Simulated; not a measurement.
Input

```yaml
crystal:
  lattice:
    - [2.9557769841, 0.0, 0.0]
    - [0.0, 2.9557769841, 0.0]
    - [0.0, 0.0, 2.9557769841]
  atoms:
    - { symbol: Hf, position: [0.0, 0.0, 0.0] }
hamiltonian:
  xc: pbe
  pseudopotentials:
    kind: paw
    paw:
      Hf: "pseudopotentials/Hf.paw"
basis:
  ecutwfc: 420
  fft_grid_basis: typed
kpoints:
  mp_grid: { grid: [18, 18, 18], shift: [0, 0, 0] }
magnetization:
  spin_polarized: false
scf:
  occupations: { method: fermi_dirac, width: 0.1 }
output:
  stress: true
```

and its output:

```
Engine: dft, x86_64-unknown-linux-gnu
Pseudopotentials: kind: paw
Pseudopotential: Hf, paw, valence charge 26, recommended cutoff 420 eV (normal) 
Functional definition: PBE
  parameter kappa = 0.804
  parameter beta = 0.06672455060314922
  exchange = pbe_x(kappa = kappa, mu = beta*pi^2/3)
  correlation = pbe_c(beta = beta)
Crystal: 1 atoms, lattice volume = 25.823 Å³
Basis set: ecut = 420 eV, 485 PW (Γ)
Bands: 17, of which v1, the nominal top of the filled ones, is band 13 counted from 1 (12 counted from 0)
Symmetry: 48 space group operations
Space group: Pm-3m (ITA 221), of the structure as read, at distance tolerance 3.0e-5 Å
k-points: 220 of 5832
Non-local potential: Hf, projectors of the file, l = 0: 3, l = 1: 2, l = 2: 2, l = 3: 3
PAW form: soft (Blöchl's): semilocal exchange-correlation on the pseudo side does not see the compensation charge
PAW one-centre angular grid: Hf, 590 points (default); XC on 64 Gauss nodes
Initial density: superposition of atomic densities (neutral atoms: chi_scale 0, normalization atom), corrected by the library's trained network
Initial wavefunctions: pseudopotential atomic-orbital guess
Functional: x = pbe(κ = 0.804, μ = 0.2195149727645171), c = pbe(β = 0.06672455060314922)
SCF iter   1: F=—  HF=-15720.300392 eV  |F-HF|=—  |Δ(HF+E_count)|=         —  Δρ=3.27e-3  dr2=2.41e-3  ethr=1.77e-3  ⟨swp⟩=4.7  Hψ=15998  notcnv=0
SCF iter   2: F=—  HF=-15720.300354 eV  |F-HF|=—  |Δ(HF+E_count)|=   3.73e-5  Δρ=2.06e-3  dr2=1.06e-3  ethr=9.29e-6  ⟨swp⟩=2.5  Hψ=7810  notcnv=0
SCF iter   3: F=—  HF=-15720.300446 eV  |F-HF|=—  |Δ(HF+E_count)|=   9.17e-5  Δρ=6.20e-4  dr2=7.31e-5  ethr=4.08e-6  ⟨swp⟩=2.0  Hψ=5766  notcnv=0
SCF iter   4: F=—  HF=-15720.300290 eV  |F-HF|=—  |Δ(HF+E_count)|=   1.56e-4  Δρ=2.06e-4  dr2=5.31e-6  ethr=2.81e-7  ⟨swp⟩=2.2  Hψ=6788  notcnv=0
SCF iter   5: F=—  HF=-15720.300300 eV  |F-HF|=—  |Δ(HF+E_count)|=   1.04e-5  Δρ=9.94e-5  dr2=2.48e-6  ethr=2.04e-8  ⟨swp⟩=2.0  Hψ=6668  notcnv=0
SCF iter   6: F=-15720.300300 eV  HF=-15720.300300 eV  |F-HF|=3.80e-9  |Δ(HF+E_count)|=   4.78e-7  Δρ=7.92e-6  dr2=1.08e-8  ethr=3.85e-10  ⟨swp⟩=4.5  Hψ=18134  notcnv=0
SCF 1 converged in 6 iterations: F = -15720.300300 eV  dr2 = 1.08e-8
SCF converged after 6 iterations
Free energy (F): -15720.300300 eV
Harris-Foulkes:  -15720.300300 eV  (|F-HF|=3.80e-9)
Internal energy: -15720.239190 eV  (E = F + TS)
E sigma→0 (E₀):  -15720.269745 eV
Entropy (-TS):   -0.061110 eV (-61.110 meV/atom)
Fermi energy:    16.513868 eV
--- Per-component energies (eV) ---
  E_band       = -46.918328
  E_kinetic    = 424.780181
  E_local      = -5619.036154  (includes V_loc(G=0)·N_el)
  E_nonlocal   = -1244.352516
  E_hartree    = 2617.886695
  E_xc         = -299.639585
  E_vxc        = -265.538464  (∫ρ·V_xc dr)
  E_paw        = -6927.889909  (= ΣΔE_a)
  E_vpaw       = 1421.465003  (= ΣTr[D̂ρ^β])
  E_aug_tail   = -0.000001  (compensation charges beyond the density's cutoff)
  E_ewald      = -4671.987900
  E_smearing   = -0.061110  (= −TS)
  E_closure    = 0.000000  (closes the sum)
  Σ components = -15720.300300   (vs F -15720.300300, Δ=0.00e0)
--- Stress (GPa, compression-positive) ---
       -2.678187      -0.000000       0.000000
        0.000000      -2.678187       0.000000
        0.000000       0.000000      -2.678187
  P = ⅓ Tr σ = -2.6782 GPa (-26.782 kbar)
```

The PBE equation of state behind this took 7.3 s (wall time) on one thread (processor not recorded). The program was a development build.
